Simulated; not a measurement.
Computed with DFT PBE, scalar-relativistic, plane waves, PAW. Settings: cutoff 420 eV, Γ-centred meshes spaced at most about 0.3 Å⁻¹, and about 0.25 Å⁻¹ or finer for metals (2π included), Gaussian smearing. No spin polarisation in the final relaxations.

All energies are static (0 K, no zero-point motion). All come from trial cells, and lower structures may exist.

Question: These unrelaxed guesses for ZrTi3N4 are each relaxed within their symmetry. Order them by the energy at which they end, lowest first.
A.

```xyz
8
Lattice="3.2913 0.0000 0.0000 0.0000 3.2913 0.0000 0.0000 0.0000 9.3093" Properties=species:S:1:pos:R:3 pbc="T T T"
Zr    0.0000    0.0000    0.0000
Ti    0.0000    0.0000    4.6547
Ti    1.6457    1.6457    2.3273
Ti    1.6457    1.6457    6.9820
N     0.0000    0.0000    6.9820
N     1.6457    1.6457    4.6547
N     0.0000    0.0000    2.3273
N     1.6457    1.6457    0.0000
```

B.

```xyz
8
Lattice="4.6547 0.0000 0.0000 0.0000 4.6547 0.0000 0.0000 0.0000 4.6547" Properties=species:S:1:pos:R:3 pbc="T T T"
Zr    0.0000    0.0000    0.0000
Ti    2.3273    2.3273    0.0000
Ti    0.0000    2.3273    2.3273
Ti    2.3273    0.0000    2.3273
N     0.0000    0.0000    2.3273
N     2.3273    0.0000    0.0000
N     0.0000    2.3273    0.0000
N     2.3273    2.3273    2.3273
```

Answer: A (ends in P4/mmm, 0 meV/atom), B (ends in Pm-3m, 11 meV/atom).

For metals, differences of a few meV/atom aren't resolved. Cells relaxed within their symmetry can be saddle points. Some types were kept out of the candidates beforehand, so the set may lack a known form.

Timing: of two of the runs behind this (PBE cell relaxation; inputs of 8 atoms), the shorter took 15 s of wall time and the longer 50 s, on one thread of AMD EPYC 9R45 (Zen 5). Launch command: `dft run input.yaml --threads 1 --pin off --max-ram 2560MiB --backend cpu --events-out ev --progress --plain --runs-dir out`. The hosts were shared, and the program was a development build.
